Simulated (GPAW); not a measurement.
CuO:

```
Cu O
1.0
     3.17550    0.00000    0.00000
     0.00000    3.17550    0.00000
     0.00000    0.00000    4.64953
Cu O
2 2
Direct
  0.00000 0.00000 0.00000
  0.50000 0.50000 0.00000
  0.50000 0.00000 0.26700
  0.00000 0.50000 0.73300
```

The cell was built by a generator and needn't be a form met in nature.

Base run:

```yaml
Program: GPAW 26.7.0
Functional: PBE
Potentials_or_basis: GPAW PAW data sets (gpaw-data 1.2.1)
Cutoff: 800 eV
Basis: pw
k_mesh: 8 × 8 × 6
Occupations: fermi-dirac, width 0.05 eV
Spin: no spin polarisation
```

Its results: band gap on the k mesh none (metal or under the smearing width); pressure 18.6 GPa; largest force 0.664 eV/Å.

**Question.** The run is repeated on the same cell with these changes: potentials or basis from GPAW PAW data sets (gpaw-data 1.2.1) to JTH PAW 2.0, PBE; valence electrons from 34 to 50. What comes out?

**Answer.** Band gap on the k mesh none (metal or under the smearing width); pressure 16.6 GPa; largest force 0.862 eV/Å.

Caveats: the run has no spin polarisation; semilocal functionals often make such compounds metallic where correlation or magnetic order opens a gap, which also shifts bond lengths; the program truncates these outside data sets (some runs).

Not every run made on this cell is shown here.

Timing: of two timed runs behind this (PBE single point; inputs of 4 atoms), the shorter took 91 s of wall time and the longer 1.8 min, on one thread of Arm Neoverse V2. The hosts were shared with other jobs.
